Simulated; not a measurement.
In3PN2 (ordering on zincblende) by several functionals

All numbers come from an electronic-structure code. (Calculated; non-magnetic; the phase may be known or hypothetical.)

In3PN2 as one 6-atom ordering (P3m1) on the zincblende lattice, relaxed with r2SCAN. N has 4 In at 2.16–2.24 Å; N has 4 In at 2.17–2.24 Å; P has 4 In at 2.45–2.56 Å; In has 4 N at 2.17–2.24 Å; In has 3 N at 2.24 Å and 1 P at 2.56 Å; In has 1 N at 2.16 Å and 3 P at 2.45 Å.

Space group P3m1 (No. 156). a = 3.720 Å, b = 3.720 Å, c = 9.327 Å, α = 90.00°, β = 90.00°, γ = 120.00°
```tsv
atom	site	symmetry	x	y	z
N	1a	3m.	0.0000	0.0000	0.0173
N	1b	3m.	0.3333	0.6667	0.3174
P	1c	3m.	0.6667	0.3333	0.6594
In	1b	3m.	0.3333	0.6667	0.0848
In	1c	3m.	0.6667	0.3333	0.3854
In	1a	3m.	0.0000	0.0000	0.7857
```

Band edges at fixed r2SCAN geometry:
```
  level   k mesh             gap (eV)  kind  edges  least direct gap (eV)       rough cost
    PBE  12×12×4  none (overlap 0.36)     –      –                      –  50 core-seconds
PBE+SOC  12×12×4  none (overlap 0.32)     –      –                      –   5 core-minutes
 r2SCAN  12×12×4  none (overlap 0.25)     –      –                      –  80 core-seconds
```
All runs use a smearing of 0.02 eV.
Wave cutoffs: 420 eV, 500 eV (r2SCAN).
Points off the special ones are mesh points or PBE's searched band edges, reused at the other levels.
Costs come from shared machines and give only the order; PBE's includes the band path. The runs had 4 threads of AMD EPYC 7R43 64-Core Processor (Zen 3), with other jobs on the host.

r2SCAN gives no gap: the lowest nominally empty band dips 0.25 eV below the top of the last filled one (its bottom at K–Γ (0.75 of the way from K), the top at Γ), so the cell is a metal or semimetal at this level. With PBE+SOC the bands overlap by 0.32 eV (counted from 1, band 54 peaks at Γ and band 55 bottoms out at K–Γ (0.75 of the way from K)): no gap.

No level opens a gap, but no hybrid is among them, and semilocal functionals can close a real gap.

Only the levels marked +SOC include spin-orbit coupling.
